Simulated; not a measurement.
Calculation for ZrS (zincblende type): DFT, PBE, PAW with the program's default frozen-core files, scalar-relativistic. This run: volume at 0.7 of the series' base cell.

The cell comes from a relaxation on PAW files under the same functional, begun from a prototype that needn't be the stable phase.

Command: `dft run input.yaml --threads 1 --pin off --max-ram 2048MiB --backend cpu --events-out ev --progress --plain --runs-dir out` It took 5 s on 1 thread of Arm Neoverse V1, on a shared host, peak memory 0.33 GiB.

```yaml
crystal:
  lattice:
    - [0.0, 2.5516290396, 2.5516290396]
    - [2.5516290396, 0.0, 2.5516290396]
    - [2.5516290396, 2.5516290396, 0.0]
  atoms:
    - { symbol: Zr, position: [0.0, 0.0, 0.0] }
    - { symbol: S, position: [0.25, 0.25, 0.25] }
kpoints:
  mp_grid: { grid: [13, 13, 13] }
scf:
  occupations: { method: fermi_dirac, width: 0.05 }
hamiltonian:
  xc: pbe
  pseudopotentials: { kind: paw }
output:
  forces: true
  stress: true
  eigenvalues: true
  populations: true
```

Output:

```
Engine: dft
Pseudopotentials: kind: paw
Pseudopotential: Zr, paw, valence charge 12, recommended cutoff 420 eV (normal), Zr.paw
Pseudopotential: S, paw, valence charge 6, recommended cutoff 420 eV (normal), S.paw
Functional definition: PBE
  parameter kappa = 0.804
  parameter beta = 0.06672455060314922
  exchange = pbe_x(kappa = kappa, mu = beta*pi^2/3)
  correlation = pbe_c(beta = beta)
Crystal: 2 atoms, lattice volume = 33.226 Å³
Basis set: ecut = 420 eV, 645 PW (Γ), exchange–correlation on 50×50×50 points (8 copies of the dense FFT grid, shifted against one another)
Bands: 13, of which v1, the nominal top of the filled ones, is band 9 counted from 1 (8 counted from 0)
Symmetry: 24 space group operations
Space group: F-43m (ITA 216), of the structure as read, at distance tolerance 3.2e-5 Å
k-points: 84 of 2197 (time reversal used)
Non-local potential: Zr, projectors of the file, l = 0: 3, l = 1: 2, l = 2: 2, l = 3: 2
Non-local potential: S, projectors of the file, l = 0: 2, l = 1: 2, l = 2: 2
PAW form: soft (Blöchl's): semilocal exchange-correlation on the pseudo side does not see the compensation charge
PAW one-centre angular grid: Zr, 590 points (default); XC on 64 Gauss nodes
PAW one-centre angular grid: S, 110 points (default); XC on 64 Gauss nodes
Initial density: superposition of atomic densities (neutral atoms: chi_scale 0, normalization atom), corrected by the library's trained network
Initial wavefunctions: pseudopotential atomic-orbital guess
Functional: x = pbe(κ = 0.804, μ = 0.2195149727645171), c = pbe(β = 0.06672455060314922)
SCF iter   1: F=—  HF=-5085.689364 eV  |F-HF|=—  |Δ(HF+E_count)|=         —  Δρ=3.59e-3  dr2=2.01e-3  ethr=1.77e-3  ⟨swp⟩=5.4  Hψ=6749  notcnv=0
preconditioner: auto → Kerker (q_TF=auto, 2.463 Å⁻¹)  [metal: Δε(μ)=0.032 eV  Ē_g=9.699 eV  σ=0.050 eV  W_gap=0.16  n_scr=14 (ndim 8)  ℏωp=20.4 eV  f_vac=0.000  D(μ)=1.33/eV (n_scr^D=14)]
SCF iter   2: F=—  HF=-5085.686711 eV  |F-HF|=—  |Δ(HF+E_count)|=   2.65e-3  Δρ=2.00e-3  dr2=6.39e-4  ethr=1.12e-5  ⟨swp⟩=1.6  Hψ=1909  notcnv=0
SCF iter   3: F=—  HF=-5085.687189 eV  |F-HF|=—  |Δ(HF+E_count)|=   4.77e-4  Δρ=2.10e-4  dr2=1.40e-5  ethr=3.55e-6  ⟨swp⟩=2.3  Hψ=1463  notcnv=0
SCF iter   4: F=—  HF=-5085.687178 eV  |F-HF|=—  |Δ(HF+E_count)|=   1.12e-5  Δρ=9.06e-5  dr2=2.88e-6  ethr=7.77e-8  ⟨swp⟩=2.3  Hψ=1815  notcnv=0
SCF iter   5: F=—  HF=-5085.687179 eV  |F-HF|=—  |Δ(HF+E_count)|=   1.29e-6  Δρ=2.26e-5  dr2=2.05e-7  ethr=1.60e-8  ⟨swp⟩=2.7  Hψ=1646  notcnv=0
SCF iter   6: F=-5085.687179 eV  HF=-5085.687179 eV  |F-HF|=1.89e-9  |Δ(HF+E_count)|=   1.15e-7  Δρ=6.40e-6  dr2=8.09e-9  ethr=5.56e-10  ⟨swp⟩=4.4  Hψ=3868  notcnv=0
SCF 1 converged in 6 iterations: F = -5085.687179 eV  dr2 = 8.09e-9
  greatest PAW one-centre occupation: 0.996 electrons in one spin orbital (limit 2), on the Zr atom at site 0 (counted from 0), in its partial waves of l = 0
SCF converged after 6 iterations
Free energy (F): -5085.687179 eV
Harris-Foulkes:  -5085.687179 eV  (|F-HF|=1.89e-9)
Internal energy: -5085.676264 eV  (E = F + TS)
E sigma→0 (E₀):  -5085.681722 eV
Entropy (-TS):   -0.010915 eV (-5.457 meV/atom)
Fermi energy:    15.317725 eV
--- Per-component energies (eV) ---
  E_band       = -52.784419
  E_kinetic    = 465.215936
  E_local      = -769.682715  (includes V_loc(G=0)·N_el)
  E_nonlocal   = 109.796492
  E_hartree    = 259.016663
  E_xc         = -266.944299
  E_vxc        = -289.353727  (∫ρ·V_xc dr)
  E_paw        = -3555.835731  (= ΣΔE_a)
  E_vpaw       = -86.793606  (= ΣTr[D̂ρ^β])
  E_aug_tail   = 0.000026  (compensation charges beyond the density's cutoff)
  E_ewald      = -1327.242636
  E_smearing   = -0.010915  (= −TS)
  E_closure    = 0.000000  (closes the sum)
  Σ components = -5085.687179   (vs F -5085.687179, Δ=0.00e0)
--- Forces (eV/Å), atoms counted from 1 ---
  atom   1  Zr     0.00000000    -0.00000000    -0.00000000
  atom   2  S      0.00000000     0.00000000     0.00000000
  max |Σ_I F_I| component: 4.07e-16 eV/Å
--- Stress (GPa, compression-positive) ---
       65.935119       0.000000      -0.000000
        0.000000      65.935119      -0.000000
       -0.000000      -0.000000      65.935119
  P = ⅓ Tr σ = 65.9351 GPa (659.351 kbar)
--- Band table (eV; the first three rows and the last of 84) ---
  k-point 0: bands = ["-33.5103", "-11.7198", "-11.7198", "-11.7198", "-0.5410", "8.8016", "8.8016", "8.8016", "15.5230", "15.5230", "16.4458", "20.9012", "20.9012"]
  k-point 1: bands = ["-33.5072", "-11.7624", "-11.7247", "-11.7247", "-0.4581", "8.7370", "8.8496", "8.8496", "15.4437", "15.4437", "16.7051", "20.7530", "21.1224"]
  k-point 2: bands = ["-33.4988", "-11.8777", "-11.7380", "-11.7380", "-0.2343", "8.6064", "8.9783", "8.9783", "15.2949", "15.2949", "17.3270", "20.5066", "21.5954"]
  k-point 83: bands = ["-33.4397", "-12.3210", "-12.0319", "-11.9286", "1.1857", "8.6688", "9.5250", "11.0111", "13.1602", "15.2953", "17.4895", "18.7390", "20.8994"]
--- Löwdin populations: 2 sites ---
  site symbol       q [e]
     0     Zr     12.0547
     1      S      5.7658
  spilling = 0.009970 (of n_electrons = 18.000000)
```

populations.tsv:

```
# site	symbol	l	j	q
# orbitals = lowdin
# n_electrons = 18.000000
# spilling = 0.009970
0	Zr	0_4S	-	1.936126
0	Zr	0_5S	-	0.463226
0	Zr	1_4P	-	5.951851
0	Zr	2_4D	-	3.703528
1	S	0_3S	-	1.469031
1	S	1_3P	-	4.296771
```

Next run (volume at 0.6 of the series' base cell), as changes to the input before:

```diff
   lattice:
-    - [0.0, 2.5516290396, 2.5516290396]
-    - [2.5516290396, 0.0, 2.5516290396]
-    - [2.5516290396, 2.5516290396, 0.0]
+    - [0.0, 2.4238287896, 2.4238287896]
+    - [2.4238287896, 0.0, 2.4238287896]
+    - [2.4238287896, 2.4238287896, 0.0]
   atoms:
```

Command: `dft run input.yaml --threads 1 --pin off --max-ram 2048MiB --backend cpu --events-out ev --progress --plain --runs-dir out` It took 4.5 s on 1 thread of Arm Neoverse V1, with other jobs on the host, peak memory 0.33 GiB.

Results part of the output:

```
SCF 1 converged in 6 iterations: F = -5082.932001 eV  dr2 = 6.88e-8
  greatest PAW one-centre occupation: 0.996 electrons in one spin orbital (limit 2), on the Zr atom at site 0 (counted from 0), in its partial waves of l = 0
SCF converged after 6 iterations
Free energy (F): -5082.932001 eV
Harris-Foulkes:  -5082.932001 eV  (|F-HF|=1.77e-9)
Internal energy: -5082.923949 eV  (E = F + TS)
E sigma→0 (E₀):  -5082.927975 eV
Entropy (-TS):   -0.008052 eV (-4.026 meV/atom)
Fermi energy:    18.007123 eV
--- Per-component energies (eV) ---
  E_band       = -4.881839
  E_kinetic    = 478.657856
  E_local      = -683.303265  (includes V_loc(G=0)·N_el)
  E_nonlocal   = 111.078072
  E_hartree    = 235.563855
  E_xc         = -270.968656
  E_vxc        = -294.714509  (∫ρ·V_xc dr)
  E_paw        = -3556.728211  (= ΣΔE_a)
  E_vpaw       = -87.726178  (= ΣTr[D̂ρ^β])
  E_aug_tail   = 0.000027  (compensation charges beyond the density's cutoff)
  E_ewald      = -1397.223627
  E_smearing   = -0.008052  (= −TS)
  E_closure    = -0.000000  (closes the sum)
  Σ components = -5082.932001   (vs F -5082.932001, Δ=0.00e0)
--- Forces (eV/Å), atoms counted from 1 ---
  atom   1  Zr     0.00000000    -0.00000000    -0.00000000
  atom   2  S      0.00000000    -0.00000000    -0.00000000
  max |Σ_I F_I| component: 6.29e-16 eV/Å
--- Stress (GPa, compression-positive) ---
      125.861450      -0.000000      -0.000000
        0.000000     125.861450      -0.000000
       -0.000000      -0.000000     125.861450
  P = ⅓ Tr σ = 125.8614 GPa (1258.614 kbar)
--- Band table (eV; the first three rows and the last of 84) ---
  k-point 0: bands = ["-30.5431", "-8.7889", "-8.7889", "-8.7889", "1.8674", "10.9735", "10.9735", "10.9735", "18.0915", "18.0915", "19.7001", "24.1196", "24.1196"]
  k-point 1: bands = ["-30.5368", "-8.8654", "-8.7972", "-8.7972", "1.9876", "10.9156", "11.0362", "11.0362", "17.9914", "17.9914", "19.9852", "23.9503", "24.4132"]
  k-point 2: bands = ["-30.5193", "-9.0697", "-8.8201", "-8.8201", "2.3056", "10.8153", "11.2033", "11.2033", "17.8065", "17.8065", "20.6497", "23.6972", "25.0948"]
  k-point 83: bands = ["-30.3963", "-9.8203", "-9.3256", "-9.1518", "4.2080", "10.9164", "12.1362", "13.9637", "15.5809", "18.1127", "20.6690", "22.0374", "24.9249"]
--- Löwdin populations: 2 sites ---
  site symbol       q [e]
     0     Zr     12.2779
     1      S      5.5314
  spilling = 0.010598 (of n_electrons = 18.000000)
```

Next run (volume at 0.5 of the series' base cell), as changes to the input before:

```diff
   lattice:
-    - [0.0, 2.4238287896, 2.4238287896]
-    - [2.4238287896, 0.0, 2.4238287896]
-    - [2.4238287896, 2.4238287896, 0.0]
+    - [0.0, 2.2809102188, 2.2809102188]
+    - [2.2809102188, 0.0, 2.2809102188]
+    - [2.2809102188, 2.2809102188, 0.0]
   atoms:
```

Results part of the output:

```
SCF 1 converged in 6 iterations: F = -5077.737377 eV  dr2 = 1.72e-8
  greatest PAW one-centre occupation: 0.997 electrons in one spin orbital (limit 2), on the Zr atom at site 0 (counted from 0), in its partial waves of l = 0
SCF converged after 6 iterations
Free energy (F): -5077.737377 eV
Harris-Foulkes:  -5077.737377 eV  (|F-HF|=1.13e-8)
Internal energy: -5077.730902 eV  (E = F + TS)
E sigma→0 (E₀):  -5077.734140 eV
Entropy (-TS):   -0.006476 eV (-3.238 meV/atom)
Fermi energy:    21.585546 eV
--- Per-component energies (eV) ---
  E_band       = 59.093314
  E_kinetic    = 497.773477
  E_local      = -578.055391  (includes V_loc(G=0)·N_el)
  E_nonlocal   = 113.104768
  E_hartree    = 208.619042
  E_xc         = -276.273337
  E_vxc        = -301.768016  (∫ρ·V_xc dr)
  E_paw        = -3558.127830  (= ΣΔE_a)
  E_vpaw       = -89.201077  (= ΣTr[D̂ρ^β])
  E_aug_tail   = 0.000029  (compensation charges beyond the density's cutoff)
  E_ewald      = -1484.771660
  E_smearing   = -0.006476  (= −TS)
  E_closure    = -0.000000  (closes the sum)
  Σ components = -5077.737377   (vs F -5077.737377, Δ=0.00e0)
--- Forces (eV/Å), atoms counted from 1 ---
  atom   1  Zr     0.00000000    -0.00000000    -0.00000000
  atom   2  S      0.00000000    -0.00000000    -0.00000000
  max |Σ_I F_I| component: 7.40e-16 eV/Å
--- Stress (GPa, compression-positive) ---
      236.657616       0.000000      -0.000000
        0.000000     236.657616       0.000000
       -0.000000      -0.000000     236.657616
  P = ⅓ Tr σ = 236.6576 GPa (2366.576 kbar)
--- Band table (eV; the first three rows and the last of 84) ---
  k-point 0: bands = ["-26.8194", "-5.0067", "-5.0067", "-5.0067", "5.4517", "13.9716", "13.9716", "13.9716", "21.4928", "21.4928", "24.0845", "28.3477", "28.3477"]
  k-point 1: bands = ["-26.8058", "-5.1469", "-5.0214", "-5.0214", "5.6330", "13.9267", "14.0558", "14.0558", "21.3641", "21.3641", "24.4051", "28.1397", "28.7283"]
  k-point 2: bands = ["-26.7677", "-5.5137", "-5.0618", "-5.0618", "6.0940", "13.8843", "14.2783", "14.2783", "21.1309", "21.1309", "25.1240", "27.8506", "29.6562"]
  k-point 83: bands = ["-26.4955", "-6.7765", "-5.9566", "-5.6580", "8.6033", "13.9946", "15.7709", "17.6881", "19.4049", "22.0547", "25.0232", "26.5020", "30.4293"]
--- Löwdin populations: 2 sites ---
  site symbol       q [e]
     0     Zr     12.5738
     1      S      5.2079
  spilling = 0.012130 (of n_electrons = 18.000000)
```

Next run (volume at 0.4 of the series' base cell), as changes to the input before:

```diff
   lattice:
-    - [0.0, 2.2809102188, 2.2809102188]
-    - [2.2809102188, 0.0, 2.2809102188]
-    - [2.2809102188, 2.2809102188, 0.0]
+    - [0.0, 2.1174094804, 2.1174094804]
+    - [2.1174094804, 0.0, 2.1174094804]
+    - [2.1174094804, 2.1174094804, 0.0]
   atoms:
   mp_grid: { grid: [13, 13, 13] }
+  band_path:
+    path:
+      - [0.0, 0.0, 0.0]
+      - [-0.5, -0.5, 0.0]
+      - [-0.375, -0.375, 0.25]
+      - [-0.375, 0.0, 0.375]
+      - [0.0, 0.0, 0.0]
+      - [0.0, 0.0, 0.5]
+      - [-0.5, -0.25, 0.25]
+      - [-0.5, -0.5, 0.0]
+    npoints: 8
 scf:
   populations: true
+  dos: { projected: true, de: 0.2, e_range: [-14, 8] }
+  write_density: true
+  write_potential: true
+  elf: true
+  volumetric_format: npy
```

Command: `dft run input.yaml --threads 1 --pin off --max-ram 2048MiB --backend cpu --events-out ev --progress --plain --runs-dir out` It took 5.4 s on 1 thread of Arm Neoverse V1 (shared host), peak memory 0.3 GiB.

Results part of the output:

```
SCF 1 converged in 7 iterations: F = -5067.850420 eV  dr2 = 1.90e-10
  greatest PAW one-centre occupation: 0.997 electrons in one spin orbital (limit 2), on the Zr atom at site 0 (counted from 0), in its partial waves of l = 0
NSCF: frozen V_eff on 57 k-points
SCF converged after 7 iterations
Free energy (F): -5067.850420 eV
Harris-Foulkes:  -5067.850420 eV  (|F-HF|=8.28e-11)
Internal energy: -5067.846062 eV  (E = F + TS)
E sigma→0 (E₀):  -5067.848241 eV
Entropy (-TS):   -0.004358 eV (-2.179 meV/atom)
Fermi energy:    26.712724 eV
--- Per-component energies (eV) ---
  E_band       = 149.493660
  E_kinetic    = 526.466390
  E_local      = -444.336855  (includes V_loc(G=0)·N_el)
  E_nonlocal   = 116.451504
  E_hartree    = 177.001104
  E_xc         = -283.459361
  E_vxc        = -311.312195  (∫ρ·V_xc dr)
  E_paw        = -3560.547088  (= ΣΔE_a)
  E_vpaw       = -91.777593  (= ΣTr[D̂ρ^β])
  E_aug_tail   = 0.000030  (compensation charges beyond the density's cutoff)
  E_ewald      = -1599.421785
  E_smearing   = -0.004358  (= −TS)
  E_closure    = 0.000000  (closes the sum)
  Σ components = -5067.850420   (vs F -5067.850420, Δ=0.00e0)
--- Forces (eV/Å), atoms counted from 1 ---
  atom   1  Zr     0.00000000    -0.00000000     0.00000000
  atom   2  S      0.00000000    -0.00000000    -0.00000000
  max |Σ_I F_I| component: 8.88e-16 eV/Å
--- Stress (GPa, compression-positive) ---
      457.981517       0.000000      -0.000000
       -0.000000     457.981517       0.000000
       -0.000000       0.000000     457.981517
  P = ⅓ Tr σ = 457.9815 GPa (4579.815 kbar)
--- Band table (eV; the first three rows and the last of 84) ---
  k-point 0: bands = ["-22.0233", "0.1597", "0.1597", "0.1597", "11.2692", "18.3887", "18.3887", "18.3887", "26.2940", "26.2940", "30.3690", "34.2792", "34.2792"]
  k-point 1: bands = ["-21.9927", "-0.0956", "0.1328", "0.1328", "11.5457", "18.3683", "18.5058", "18.5058", "26.1230", "26.1230", "30.7426", "34.0091", "34.7767"]
  k-point 2: bands = ["-21.9065", "-0.7462", "0.0594", "0.0594", "12.1938", "18.4467", "18.8094", "18.8094", "25.8204", "25.8204", "31.5089", "33.6876", "36.0244"]
  k-point 83: bands = ["-21.2662", "-2.8291", "-1.5670", "-1.0453", "15.2578", "18.4179", "20.9765", "22.4770", "25.9019", "28.0642", "31.4409", "33.0840", "38.2009"]
--- Löwdin populations: 2 sites ---
  site symbol       q [e]
     0     Zr     12.9852
     1      S      4.7344
  spilling = 0.015578 (of n_electrons = 18.000000)
```

Next run (volume at 0.4 of the series' base cell, ecut 300), as changes to the input before:

```diff
   mp_grid: { grid: [13, 13, 13] }
-  band_path:
-    path:
-      - [0.0, 0.0, 0.0]
-      - [-0.5, -0.5, 0.0]
-      - [-0.375, -0.375, 0.25]
-      - [-0.375, 0.0, 0.375]
-      - [0.0, 0.0, 0.0]
-      - [0.0, 0.0, 0.5]
-      - [-0.5, -0.25, 0.25]
-      - [-0.5, -0.5, 0.0]
-    npoints: 8
 scf:
   eigenvalues: true
-  populations: true
-  dos: { projected: true, de: 0.2, e_range: [-14, 8] }
-  write_density: true
-  write_potential: true
-  elf: true
-  volumetric_format: npy
+basis:
+  ecutwfc: 300
```

Results part of the output:

```
Warning: basis.ecutwfc = 300 eV is below the records' recommended 420 eV, and the density's cutoff is lower with it unless basis.ecutrho_ratio is high enough to keep the records' density cutoff: compare with a run at a higher cutoff
SCF 1 converged in 7 iterations: F = -5067.730358 eV  dr2 = 3.04e-10
  greatest PAW one-centre occupation: 1.000 electrons in one spin orbital (limit 2), on the Zr atom at site 0 (counted from 0), in its partial waves of l = 0
SCF converged after 7 iterations
Free energy (F): -5067.730358 eV
Harris-Foulkes:  -5067.730358 eV  (|F-HF|=5.55e-11)
Internal energy: -5067.726018 eV  (E = F + TS)
E sigma→0 (E₀):  -5067.728188 eV
Entropy (-TS):   -0.004340 eV (-2.170 meV/atom)
Fermi energy:    26.728934 eV
--- Per-component energies (eV) ---
  E_band       = 149.534657
  E_kinetic    = 526.312066
  E_local      = -444.189399  (includes V_loc(G=0)·N_el)
  E_nonlocal   = 116.643342
  E_hartree    = 176.954571
  E_xc         = -283.449137
  E_vxc        = -311.304879  (∫ρ·V_xc dr)
  E_paw        = -3560.575752  (= ΣΔE_a)
  E_vpaw       = -91.835975  (= ΣTr[D̂ρ^β])
  E_aug_tail   = 0.000077  (compensation charges beyond the density's cutoff)
  E_ewald      = -1599.421785
  E_smearing   = -0.004340  (= −TS)
  E_closure    = 0.000000  (closes the sum)
  Σ components = -5067.730358   (vs F -5067.730358, Δ=0.00e0)
--- Forces (eV/Å), atoms counted from 1 ---
  atom   1  Zr     0.00000000    -0.00000000    -0.00000000
  atom   2  S      0.00000000    -0.00000000    -0.00000000
  max |Σ_I F_I| component: 8.14e-16 eV/Å
--- Stress (GPa, compression-positive) ---
      458.942017       0.000000      -0.000000
        0.000000     458.942017       0.000000
       -0.000000       0.000000     458.942017
  P = ⅓ Tr σ = 458.9420 GPa (4589.420 kbar)
--- Band table (eV; the first three rows and the last of 84) ---
  k-point 0: bands = ["-22.0293", "0.1569", "0.1569", "0.1569", "11.2799", "18.3921", "18.3921", "18.3921", "26.3101", "26.3101", "30.4483", "34.3453", "34.3453"]
  k-point 1: bands = ["-21.9987", "-0.0986", "0.1295", "0.1295", "11.5504", "18.3709", "18.5093", "18.5093", "26.1353", "26.1353", "30.7998", "34.0580", "34.8383"]
  k-point 2: bands = ["-21.9126", "-0.7492", "0.0562", "0.0562", "12.1984", "18.4494", "18.8142", "18.8142", "25.8334", "25.8334", "31.5601", "33.7477", "36.0879"]
  k-point 83: bands = ["-21.2726", "-2.8319", "-1.5692", "-1.0485", "15.2629", "18.4215", "20.9870", "22.4900", "25.9165", "28.0765", "31.4683", "33.1122", "38.2439"]
```

The structure type is held throughout; the real material can change phase at far lower pressure. At this compression frozen-core PAW has no all-electron check here.
